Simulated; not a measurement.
**ZrO2: relaxing cell and atoms**

The task, for ZrO2: one run (relaxing cell and atoms).

Program: an electronic-structure code. Level of theory: DFT PBE, scalar-relativistic, plane waves, PAW. These are calculated values, not measurements.

### Step 1. Starting point

It takes space group P2_1/c (No. 14, monoclinic). Conventional cell: a = 5.170 Å, b = 5.230 Å, c = 5.340 Å, α = 90.00°, β = 99.20°, γ = 90.00°. Zr (site symmetry 1) is surrounded by 7 O at 2.06 to 2.28 Å. O (site symmetry 1) is surrounded by 3 Zr at 2.06 to 2.16 Å. Around O (site symmetry 1) lie 4 Zr at 2.16 to 2.28 Å.

Coordinates:

```xyz
12
Lattice="5.1700 0.0000 0.0000 0.0000 5.2300 0.0000 -0.8538 0.0000 5.2713" Properties=species:S:1:pos:R:3 pbc="T T T"
Zr    1.2442    0.2092    1.0964
Zr   -1.6710    2.8242    1.5392
Zr   -1.2442   -0.2092   -1.0964
Zr    0.8173    2.4058    3.7321
O     0.0674    1.7364    1.8186
O    -0.4942    4.3514    0.8171
O    -0.0674   -1.7364   -1.8186
O    -0.3595    0.8786    4.4543
O     1.9175    3.9591    2.5250
O    -2.3444    6.5741    0.1107
O    -1.9175   -3.9591   -2.5250
O     1.4907   -1.3441    5.1606
```

### Step 2. Relaxing cell and atoms: ZrO2, no spin

Input file input.yaml:

```yaml
crystal:
  lattice:
    - [5.17, 0.0, 0.0]
    - [0.0, 5.23, 0.0]
    - [-0.8537655423, 0.0, 5.2713076555]
  atoms:
    - { symbol: Zr, position: [0.275, 0.04, 0.208] }
    - { symbol: Zr, position: [-0.275, 0.54, 0.292] }
    - { symbol: Zr, position: [-0.275, -0.04, -0.208] }
    - { symbol: Zr, position: [0.275, 0.46, 0.708] }
    - { symbol: O, position: [0.07, 0.332, 0.345] }
    - { symbol: O, position: [-0.07, 0.832, 0.155] }
    - { symbol: O, position: [-0.07, -0.332, -0.345] }
    - { symbol: O, position: [0.07, 0.168, 0.845] }
    - { symbol: O, position: [0.45, 0.757, 0.479] }
    - { symbol: O, position: [-0.45, 1.257, 0.021] }
    - { symbol: O, position: [-0.45, -0.757, -0.479] }
    - { symbol: O, position: [0.45, -0.257, 0.979] }
scf:
  occupations: { method: gaussian, width: 0.02 }
output:
  forces: true
  stress: true
  eigenvalues: true
hamiltonian:
  xc: pbe
kpoints:
  mp_grid: { grid: [5, 5, 5] }
relax:
  f_tol: 0.01
  max_steps: 60
  cell: { stress_tol: 0.05 }
```

Started as:

```console
> dft run input.yaml --threads 3 --pin off --max-ram 8192MiB --backend cpu --events-out ev --progress --plain --runs-dir out
```

Standard output:

```text
Warning: RAYON_NUM_THREADS=3 ignored (pool sized by the plan → 3); use --threads N
Engine: dft, x86_64-unknown-linux-gnu
Pseudopotentials: kind: paw
Pseudopotential: Zr, paw, valence charge 12, recommended cutoff 420 eV (normal), Zr.paw
Pseudopotential: O, paw, valence charge 6, recommended cutoff 420 eV (normal), O.paw
Functional definition: PBE
  parameter kappa = 0.804
  parameter beta = 0.06672455060314922
  exchange = pbe_x(kappa = kappa, mu = beta*pi^2/3)
  correlation = pbe_c(beta = beta)
Crystal: 12 atoms, lattice volume = 142.531 Å³
Basis set: ecut = 420 eV, 2805 PW (Γ), exchange–correlation on 72×72×72 points (8 copies of the dense FFT grid, shifted against one another)
Bands: 60, of which v1, the nominal top of the filled ones, is band 48 counted from 1 (47 counted from 0)
Symmetry: 4 space group operations
Space group: P21/c (ITA 14), of the structure as read, at distance tolerance 5.2e-5 Å
k-points: 39 of 125
Non-local potential: Zr, projectors of the file, l = 0: 3, l = 1: 2, l = 2: 2, l = 3: 2
Non-local potential: O, projectors of the file, l = 0: 2, l = 1: 2, l = 2: 1
PAW form: soft (Blöchl's): semilocal exchange-correlation on the pseudo side does not see the compensation charge
PAW one-centre angular grid: Zr, 590 points (default); XC on 64 Gauss nodes
PAW one-centre angular grid: O, 110 points (default); XC on 64 Gauss nodes
Initial density: superposition of atomic densities (neutral atoms: chi_scale 0, normalization atom), corrected by the library's trained network
Initial wavefunctions: pseudopotential atomic-orbital guess
Functional: x = pbe(κ = 0.804, μ = 0.2195149727645171), c = pbe(β = 0.06672455060314922)
SCF iter   1: F=—  HF=-21296.111389 eV  |F-HF|=—  |Δ(HF+E_count)|=         —  Δρ=3.44e-3  dr2=5.47e-3  ethr=1.77e-3  ⟨swp⟩=5.1  Hψ=8715  notcnv=0  defer=12
preconditioner: auto → Resta (q_TF=auto, 2.554 Å⁻¹)  ε∞=4.1  [insulator: Δε(μ)=3.717 eV  Ē_g=16.632 eV  σ=0.020 eV  W_gap=1.00  n_scr=34 (ndim 8)  ℏωp=29.2 eV  f_vac=0.029  D(μ)=0.00/eV (n_scr^D=0)  ε∞_Penn≈4.1]
SCF iter   2: F=—  HF=-21296.111931 eV  |F-HF|=—  |Δ(HF+E_count)|=   5.43e-4  Δρ=1.79e-3  dr2=1.15e-3  ethr=5.70e-6  ⟨swp⟩=2.0  Hψ=4795  notcnv=0  defer=232
SCF iter   3: F=—  HF=-21296.112864 eV  |F-HF|=—  |Δ(HF+E_count)|=   9.32e-4  Δρ=7.22e-4  dr2=3.21e-4  ethr=1.20e-6  ⟨swp⟩=2.0  Hψ=3144  notcnv=0  defer=232
SCF iter   4: F=—  HF=-21296.113087 eV  |F-HF|=—  |Δ(HF+E_count)|=   2.23e-4  Δρ=9.36e-5  dr2=7.01e-6  ethr=3.34e-7  ⟨swp⟩=2.0  Hψ=3344  notcnv=0  defer=232
SCF iter   5: F=—  HF=-21296.113064 eV  |F-HF|=—  |Δ(HF+E_count)|=   2.24e-5  Δρ=5.27e-5  dr2=3.08e-6  ethr=7.31e-9  ⟨swp⟩=2.0  Hψ=3820  notcnv=0  defer=232
SCF iter   6: F=—  HF=-21296.113064 eV  |F-HF|=—  |Δ(HF+E_count)|=   1.33e-7  Δρ=1.54e-5  dr2=3.23e-7  ethr=3.21e-9  ⟨swp⟩=2.0  Hψ=3230  notcnv=0  defer=232
SCF iter   7: F=-21296.113065 eV  HF=-21296.113064 eV  |F-HF|=2.73e-8  |Δ(HF+E_count)|=   1.28e-7  Δρ=4.14e-6  dr2=2.41e-8  ethr=1.04e-10  ⟨swp⟩=10.4  Hψ=9018  notcnv=0
SCF 1 converged in 7 iterations: F = -21296.113065 eV  dr2 = 2.41e-8
relax step   1: F+E_penalty+E_count = -21296.11306452 eV  Δ(F+E_penalty+E_count) = +0.000e0 eV  max|allowed force component| = 1.882e-1 eV/Å  Δτ_max = 0.0000 Å  P = +2.171 GPa  Ω = 142.531 Å³  (7 SCF iters, dr2 threshold 1.00e-7 eV, accepted)
Crystal: 12 atoms, lattice volume = 144.090 Å³
Basis set: ecut = 420 eV, 2841 PW (Γ), exchange–correlation on 72×72×72 points (8 copies of the dense FFT grid, shifted against one another)
Initial density: handed on by an earlier stage of this run
Initial wavefunctions: those handed on with the density
iter 1 solved again at ethr=9.86e-6 eV; its pass at ethr=3.10e-3 eV (dr2=9.46e-3 eV) is discarded
SCF iter   1: F=—  HF=-21296.121975 eV  |F-HF|=—  |Δ(HF+E_count)|=         —  Δρ=3.29e-3  dr2=9.45e-3  ethr=9.86e-6  ⟨swp⟩=4.3  Hψ=10053  notcnv=0
preconditioner: auto → Resta (q_TF=auto, 2.550 Å⁻¹)  ε∞=4.1  [insulator: Δε(μ)=3.583 eV  Ē_g=16.571 eV  σ=0.020 eV  W_gap=1.00  n_scr=36 (ndim 8)  ℏωp=29.0 eV  f_vac=0.032  D(μ)=0.00/eV (n_scr^D=0)  ε∞_Penn≈4.1]
SCF iter   2: F=—  HF=-21296.120038 eV  |F-HF|=—  |Δ(HF+E_count)|=   1.94e-3  Δρ=1.39e-3  dr2=1.55e-3  ethr=9.85e-6  ⟨swp⟩=2.0  Hψ=3923  notcnv=0
SCF iter   3: F=—  HF=-21296.119879 eV  |F-HF|=—  |Δ(HF+E_count)|=   1.59e-4  Δρ=6.92e-4  dr2=4.20e-4  ethr=1.62e-6  ⟨swp⟩=2.2  Hψ=3155  notcnv=0
SCF iter   4: F=—  HF=-21296.119762 eV  |F-HF|=—  |Δ(HF+E_count)|=   1.17e-4  Δρ=1.24e-4  dr2=3.08e-5  ethr=4.37e-7  ⟨swp⟩=2.1  Hψ=3451  notcnv=0
SCF iter   5: F=—  HF=-21296.119778 eV  |F-HF|=—  |Δ(HF+E_count)|=   1.58e-5  Δρ=1.26e-4  dr2=1.93e-5  ethr=3.21e-8  ⟨swp⟩=2.0  Hψ=3588  notcnv=0
SCF iter   6: F=-21296.119776 eV  HF=-21296.119775 eV  |F-HF|=7.36e-7  |Δ(HF+E_count)|=   2.25e-6  Δρ=2.62e-5  dr2=8.38e-7  ethr=1.25e-9  ⟨swp⟩=4.9  Hψ=9983  notcnv=0
SCF 2 converged in 6 iterations: F = -21296.119776 eV  dr2 = 8.38e-7
relax step   2: F+E_penalty+E_count = -21296.11977603 eV  Δ(F+E_penalty+E_count) = -6.712e-3 eV  max|allowed force component| = 1.129e-1 eV/Å  Δτ_max = 0.0177 Å  P = -0.549 GPa  Ω = 144.090 Å³  energy of the carried Pulay correction = -6.383e-3 eV  (6 SCF iters, dr2 threshold 1.20e-6 eV, accepted)
Crystal: 12 atoms, lattice volume = 143.977 Å³
Basis set: ecut = 420 eV, 2837 PW (Γ), exchange–correlation on 72×72×72 points (8 copies of the dense FFT grid, shifted against one another)
iter 1 solved again at ethr=6.22e-7 eV; its pass at ethr=3.10e-3 eV (dr2=5.97e-4 eV) is discarded
SCF iter   1: F=—  HF=-21296.125479 eV  |F-HF|=—  |Δ(HF+E_count)|=         —  Δρ=9.58e-4  dr2=5.77e-4  ethr=6.22e-7  ⟨swp⟩=3.5  Hψ=9892  notcnv=0  defer=1
preconditioner: auto → Resta (q_TF=auto, 2.550 Å⁻¹)  ε∞=4.1  [insulator: Δε(μ)=3.632 eV  Ē_g=16.587 eV  σ=0.020 eV  W_gap=1.00  n_scr=36 (ndim 8)  ℏωp=29.0 eV  f_vac=0.029  D(μ)=0.00/eV (n_scr^D=0)  ε∞_Penn≈4.1]
SCF iter   2: F=—  HF=-21296.125319 eV  |F-HF|=—  |Δ(HF+E_count)|=   1.60e-4  Δρ=4.76e-4  dr2=1.27e-4  ethr=6.01e-7  ⟨swp⟩=2.1  Hψ=3274  notcnv=0
SCF iter   3: F=—  HF=-21296.125325 eV  |F-HF|=—  |Δ(HF+E_count)|=   5.99e-6  Δρ=2.07e-4  dr2=3.72e-5  ethr=1.32e-7  ⟨swp⟩=2.0  Hψ=3360  notcnv=0
SCF iter   4: F=—  HF=-21296.125324 eV  |F-HF|=—  |Δ(HF+E_count)|=   8.28e-7  Δρ=3.60e-5  dr2=1.94e-6  ethr=3.88e-8  ⟨swp⟩=2.0  Hψ=3429  notcnv=0
SCF iter   5: F=-21296.125325 eV  HF=-21296.125325 eV  |F-HF|=3.06e-7  |Δ(HF+E_count)|=   5.03e-7  Δρ=2.02e-5  dr2=4.61e-7  ethr=1.25e-9  ⟨swp⟩=7.6  Hψ=9875  notcnv=0
SCF 3 converged in 5 iterations: F = -21296.125325 eV  dr2 = 4.61e-7
relax step   3: F+E_penalty+E_count = -21296.12532453 eV  Δ(F+E_penalty+E_count) = -5.548e-3 eV  max|allowed force component| = 6.204e-2 eV/Å  Δτ_max = 0.0072 Å  P = -0.228 GPa  Ω = 143.977 Å³  energy of the carried Pulay correction = -5.922e-3 eV  (5 SCF iters, dr2 threshold 1.20e-6 eV, accepted)
[... 11 lines left out ...]
relax step   4: F+E_penalty+E_count = -21296.12696819 eV  Δ(F+E_penalty+E_count) = -1.644e-3 eV  max|allowed force component| = 5.358e-2 eV/Å  Δτ_max = 0.0279 Å  P = -0.067 GPa  Ω = 144.119 Å³  energy of the carried Pulay correction = -6.502e-3 eV  (7 SCF iters, dr2 threshold 2.65e-7 eV, accepted)
[... 9 lines left out ...]
relax step   5: F+E_penalty+E_count = -21296.12866495 eV  Δ(F+E_penalty+E_count) = -1.697e-3 eV  max|allowed force component| = 1.433e-2 eV/Å  Δτ_max = 0.0067 Å  P = +0.092 GPa  Ω = 144.071 Å³  energy of the carried Pulay correction = -6.306e-3 eV  (5 SCF iters, dr2 threshold 4.55e-7 eV, accepted)
[... 10 lines left out ...]
relax step   6: F+E_penalty+E_count = -21296.12858569 eV  Δ(F+E_penalty+E_count) = +7.926e-5 eV  max|allowed force component| = 5.697e-3 eV/Å  Δτ_max = 0.0094 Å  P = -0.003 GPa  Ω = 144.140 Å³  energy of the carried Pulay correction = -6.588e-3 eV  (6 SCF iters, dr2 threshold 5.04e-8 eV, accepted)
[... 10 lines left out ...]
relax step   7: F+E_penalty+E_count = -21296.13577546 eV  Δ(F+E_penalty+E_count) = -7.190e-3 eV  max|allowed force component| = 5.647e-3 eV/Å  Δτ_max = 0.0000 Å  P = +0.086 GPa  Ω = 144.140 Å³  stress off target by 1.68e-1 GPa  SCF on the basis re-selected at this cell (its energy is not comparable with the rows above)  (6 SCF iters)
[... 10 lines left out ...]
relax step   8: F+E_penalty+E_count = -21296.13551246 eV  Δ(F+E_penalty+E_count) = +2.630e-4 eV  max|allowed force component| = 9.319e-4 eV/Å  Δτ_max = 0.0019 Å  P = +0.005 GPa  Ω = 144.225 Å³  energy of the carried Pulay correction = -3.483e-4 eV  (5 SCF iters, dr2 threshold 7.02e-8 eV, accepted)
iter 1 solved again at ethr=8.90e-9 eV; its pass at ethr=3.10e-3 eV (dr2=8.54e-6 eV) is discarded
SCF iter   1: F=—  HF=-21296.135904 eV  |F-HF|=—  |Δ(HF+E_count)|=         —  Δρ=9.34e-6  dr2=4.49e-8  ethr=8.90e-9  ⟨swp⟩=4.1  Hψ=16784  notcnv=0
preconditioner: auto → Resta (q_TF=auto, 2.549 Å⁻¹)  ε∞=4.1  [insulator: Δε(μ)=3.666 eV  Ē_g=16.596 eV  σ=0.020 eV  W_gap=1.00  n_scr=36 (ndim 8)  ℏωp=29.0 eV  f_vac=0.030  D(μ)=0.00/eV (n_scr^D=0)  ε∞_Penn≈4.1]
SCF iter   2: F=—  HF=-21296.135855 eV  |F-HF|=—  |Δ(HF+E_count)|=   4.91e-5  Δρ=3.84e-6  dr2=7.78e-9  ethr=4.68e-11  ⟨swp⟩=2.0  Hψ=4212  notcnv=0
SCF iter   3: F=—  HF=-21296.135855 eV  |F-HF|=—  |Δ(HF+E_count)|=   1.96e-8  Δρ=2.15e-6  dr2=1.93e-9  ethr=8.10e-12  ⟨swp⟩=2.0  Hψ=3082  notcnv=0
SCF iter   4: F=—  HF=-21296.135855 eV  |F-HF|=—  |Δ(HF+E_count)|=   1.05e-8  Δρ=5.05e-7  dr2=3.17e-10  ethr=2.01e-12  ⟨swp⟩=2.0  Hψ=3523  notcnv=0
SCF iter   5: F=-21296.135855 eV  HF=-21296.135855 eV  |F-HF|=2.91e-11  |Δ(HF+E_count)|=  1.96e-10  Δρ=2.64e-7  dr2=7.16e-11  ethr=1.00e-12  ⟨swp⟩=4.4  Hψ=7387  notcnv=0
SCF 9 converged in 5 iterations: F = -21296.135855 eV  dr2 = 7.16e-11
relax step   9: F+E_penalty+E_count = -21296.13585521 eV  Δ(F+E_penalty+E_count) = -3.427e-4 eV  max|allowed force component| = 9.048e-4 eV/Å  Δτ_max = 0.0000 Å  P = +0.007 GPa  Ω = 144.225 Å³  stress off target by 2.03e-2 GPa  SCF on the basis re-selected at this cell (its energy is not comparable with the rows above)  (5 SCF iters)
basis re-selected at this cell: Δ(F+E_penalty+E_count) = -3.427e-4 eV, ΔP = +0.002 GPa vs the last step (what re-selecting the basis moved, of the pressure what is left beyond the Pulay correction that the steps carried, after the strain that the cell walked since its last selection, with what the two solves' SCF thresholds leave and, on support functions, any second-order correction that the steps lacked; it is no measure of the basis error at this ecutwfc). This SCF's stress stands 2.03e-2 GPa from its target on what of the cell is left free (relax.cell.stress_tol is 5.00e-2 GPa) and its largest allowed force component is 9.05e-4 eV/Å (relax.f_tol is 1.00e-2 eV/Å): within both
SCF converged after 5 iterations
Free energy (F): -21296.135855 eV
Harris-Foulkes:  -21296.135855 eV  (|F-HF|=2.91e-11)
Internal energy: -21296.135855 eV  (E = F + TS)
E sigma→0 (E₀):  -21296.135855 eV
Fermi energy:    11.971543 eV
--- Per-component energies (eV) ---
  E_band       = -397.995617
  E_kinetic    = 2744.117590
  E_local      = -5166.233354  (includes V_loc(G=0)·N_el)
  E_nonlocal   = 685.501651
  E_hartree    = 1733.126817
  E_xc         = -1245.462689
  E_vxc        = -1527.943525  (∫ρ·V_xc dr)
  E_paw        = -13075.259811  (= ΣΔE_a)
  E_vpaw       = -599.711563  (= ΣTr[D̂ρ^β])
  E_aug_tail   = 0.019892  (compensation charges beyond the density's cutoff)
  E_ewald      = -6971.945951
  E_smearing   = -0.000000  (= −TS)
  E_closure    = 0.000000  (closes the sum)
  Σ components = -21296.135855   (vs F -21296.135855, Δ=0.00e0)
--- Forces (eV/Å), atoms counted from 1 ---
  atom   1  Zr    -0.00074829    -0.00049055    -0.00090484
  atom   2  Zr     0.00074829    -0.00049055     0.00090484
  atom   3  Zr     0.00074829     0.00049055     0.00090484
  atom   4  Zr    -0.00074829     0.00049055    -0.00090484
  atom   5  O     -0.00005930     0.00067323     0.00081286
  atom   6  O      0.00005930     0.00067323    -0.00081286
  atom   7  O      0.00005930    -0.00067323    -0.00081286
  atom   8  O     -0.00005930    -0.00067323     0.00081286
  atom   9  O      0.00030485    -0.00056351    -0.00019092
  atom  10  O     -0.00030485    -0.00056351     0.00019092
  atom  11  O     -0.00030485     0.00056351     0.00019092
  atom  12  O      0.00030485     0.00056351    -0.00019092
  max |Σ_I F_I| component: 2.17e-19 eV/Å
--- Stress (GPa, compression-positive) ---
        0.013697       0.000000      -0.009325
        0.000000       0.000753       0.000000
       -0.009325       0.000000       0.007011
  P = ⅓ Tr σ = 0.0072 GPa (0.072 kbar)
--- Band table (eV; the first three rows and the last of 39) ---
  k-point 0: bands = ["-37.4696", "-37.4130", "-37.4077", "-37.4060", "-16.0493", "-15.9935", "-15.9878", "-15.6941", "-15.5938", "-15.5474", "-15.4930", "-15.4593", "-15.4257", "-15.4089", "-15.3595", "-15.2853", "-7.3585", "-6.3891", "-6.2085", "-6.1798", "-5.6742", "-5.6045", "-5.4174", "-5.3063", "5.2365", "5.2558", "5.7012", "5.8362", "5.8392", "6.1845", "6.9391", "7.1380", "7.4317", "7.5627", "7.6774", "7.6800", "8.2772", "8.3919", "8.4147", "8.4219", "8.5897", "9.0256", "9.0463", "9.3268", "9.5788", "9.5832", "9.9491", "10.1385", "14.1887", "14.4076", "14.7421", "15.0212", "15.0732", "15.4076", "15.5196", "15.8381", "15.8917", "16.3113", "16.4686", "16.5543"]
  k-point 1: bands = ["-37.4641", "-37.4177", "-37.4077", "-37.4069", "-16.0157", "-15.9575", "-15.9391", "-15.7298", "-15.6494", "-15.5180", "-15.4916", "-15.4829", "-15.4283", "-15.3995", "-15.3670", "-15.3417", "-7.2104", "-6.3468", "-6.2141", "-6.1446", "-5.7295", "-5.6608", "-5.4916", "-5.3483", "5.3400", "5.4383", "5.7859", "5.9075", "6.0884", "6.3309", "6.8276", "7.0910", "7.2112", "7.5117", "7.6777", "7.8099", "8.0089", "8.1813", "8.3020", "8.5724", "8.6545", "8.8384", "8.9781", "9.3700", "9.4598", "9.5572", "9.8300", "9.9725", "14.2198", "14.4325", "14.5540", "14.9598", "15.3124", "15.4264", "15.6959", "15.8156", "16.0222", "16.1321", "16.5826", "16.8647"]
  k-point 2: bands = ["-37.4496", "-37.4318", "-37.4076", "-37.4075", "-15.9234", "-15.8813", "-15.8313", "-15.7751", "-15.7617", "-15.5970", "-15.4695", "-15.4681", "-15.4466", "-15.4286", "-15.3912", "-15.3830", "-6.8287", "-6.3847", "-6.2461", "-6.1770", "-5.7477", "-5.6471", "-5.6461", "-5.4814", "5.6159", "5.8527", "5.9251", "6.1102", "6.5595", "6.6070", "6.7270", "6.7987", "6.8516", "7.4704", "7.5433", "7.6097", "7.7422", "8.0804", "8.1457", "8.5216", "8.6079", "8.8109", "8.8641", "9.2919", "9.4238", "9.4952", "9.6148", "9.7419", "14.3121", "14.4263", "14.5337", "14.7048", "15.4737", "15.5040", "15.8856", "15.9702", "16.0428", "16.0907", "16.7136", "16.9268"]
  k-point 38: bands = ["-37.4415", "-37.4326", "-37.4128", "-37.4093", "-15.9921", "-15.9592", "-15.8934", "-15.8301", "-15.6568", "-15.5694", "-15.4882", "-15.4577", "-15.4113", "-15.3953", "-15.3607", "-15.3387", "-6.7346", "-6.5131", "-6.2724", "-6.2244", "-5.7347", "-5.7090", "-5.4847", "-5.4648", "5.7993", "5.9380", "6.1435", "6.1595", "6.2772", "6.5224", "6.6611", "6.7156", "7.1130", "7.4818", "7.5814", "7.8602", "7.9372", "7.9920", "8.3065", "8.5507", "8.6027", "8.8814", "8.9205", "9.0073", "9.2204", "9.2971", "9.4103", "9.5326", "14.2241", "14.3648", "14.6234", "14.8359", "15.3103", "15.4039", "15.4503", "15.6018", "15.8319", "16.0321", "16.5860", "16.8264"]
--- Relaxed structure (7 steps of the walk, 7 accepted, 2 SCFs on fresh bases) ---
  F+E_penalty+E_count = -21296.13585521 eV   max|allowed force component| = 9.048e-4 eV/Å   (the final SCF, on the basis selected at the relaxed cell)
  cell:  # Å, volume = 144.2248 Å³
    - [5.1893224471273705, 5.100335462042801e-18, -0.022969868886320504]
    - [5.1595269761090625e-18, 5.242235246346878, -6.7120358936831716e-18]
    - [-0.8803763905120997, -7.60731023654534e-18, 5.305567935046598]
  atoms:
    - { symbol: Zr, position: [0.2757723240773269, 0.04379424977904203, 0.21003148433747365] }
    - { symbol: Zr, position: [-0.2757723240773268, 0.543794249779042, 0.28996851566252624] }
    - { symbol: Zr, position: [-0.2757723240773269, -0.04379424977904203, -0.21003148433747365] }
    - { symbol: Zr, position: [0.2757723240773268, 0.4562057502209579, 0.7100314843374735] }
    - { symbol: O, position: [0.06500949562376233, 0.32638673471761265, 0.3499567219118317] }
    - { symbol: O, position: [-0.0650094956237623, 0.8263867347176128, 0.15004327808816828] }
    - { symbol: O, position: [-0.06500949562376233, -0.32638673471761265, -0.3499567219118317] }
    - { symbol: O, position: [0.06500949562376229, 0.1736132652823873, 0.8499567219118315] }
    - { symbol: O, position: [0.45098277686035526, 0.7567696067951679, 0.47554238046485625] }
    - { symbol: O, position: [-0.45098277686035526, 1.2567696067951675, 0.024457619535143707] }
    - { symbol: O, position: [-0.45098277686035526, -0.7567696067951679, -0.47554238046485625] }
    - { symbol: O, position: [0.45098277686035526, -0.25676960679516797, 0.975542380464856] }
```

It took 34 s on 3 threads of Intel Xeon 6975P-C (Granite Rapids), shared host; peak memory 0.66 GiB.

Step by step:

| step | energy from step 1 (eV/cell) | largest force component (eV/Å) | pressure (GPa) | volume (Å³) |
| --- | --- | --- | --- | --- |
| 1 | 0.0000 | 0.1882 | 2.17 | 142.53 |
| 2 | -0.0067 | 0.1129 | -0.55 | 144.09 |
| 3 | -0.0123 | 0.0620 | -0.23 | 143.98 |
| 4 | -0.0139 | 0.0536 | -0.07 | 144.12 |
| 5 | -0.0156 | 0.0143 | 0.09 | 144.07 |
| 6 | -0.0155 | 0.0057 | 0.00 | 144.14 |
| 7 | -0.0227 | 0.0056 | 0.09 | 144.14 |
| 8 | -0.0224 | 0.0009 | 0.00 | 144.22 |
| 9 | -0.0228 | 0.0009 | 0.01 | 144.22 |

Step 1 is the start. Steps 7, 9 each repeat the geometry before them on a plane-wave basis chosen anew, so the energy can jump there without any move.

|  | before | after | change |
| --- | --- | --- | --- |
| a (Å) | 5.170 | 5.189 | +0.4 % |
| b (Å) | 5.230 | 5.242 | +0.2 % |
| c (Å) | 5.340 | 5.378 | +0.7 % |
| β (°) | 99.20 | 99.68 | +0.5 % |
| volume (Å³/atom) | 11.88 | 12.02 | +1.2 % |
| shortest distance (Å) | 2.059 | 2.058 | -0.1 % |
| space group (0.01 Å) | P2_1/c | P2_1/c | same |

Forces and stress were held to the start's 4 operations: a distortion of lower symmetry was not tested.

### Step 3. The runs side by side

```
step  volume (Å³/atom)  pressure (GPa)  energy (eV)  gap on the mesh (eV)  time
   2             12.02             0.0   -21296.136                  3.67  34 s
```

| quantity | value |
| --- | --- |
| relaxed cell, step 2 | a = 5.189 Å, b = 5.242 Å, c = 5.378 Å, α = 90.00°, β = 99.68°, γ = 90.00° |

In words: The values hold for the settings typed; their convergence was not tested in this session.

The gaps are Kohn-Sham values of a semilocal functional, not quasiparticle or optical gaps. Such gaps usually fall short of the measured ones.
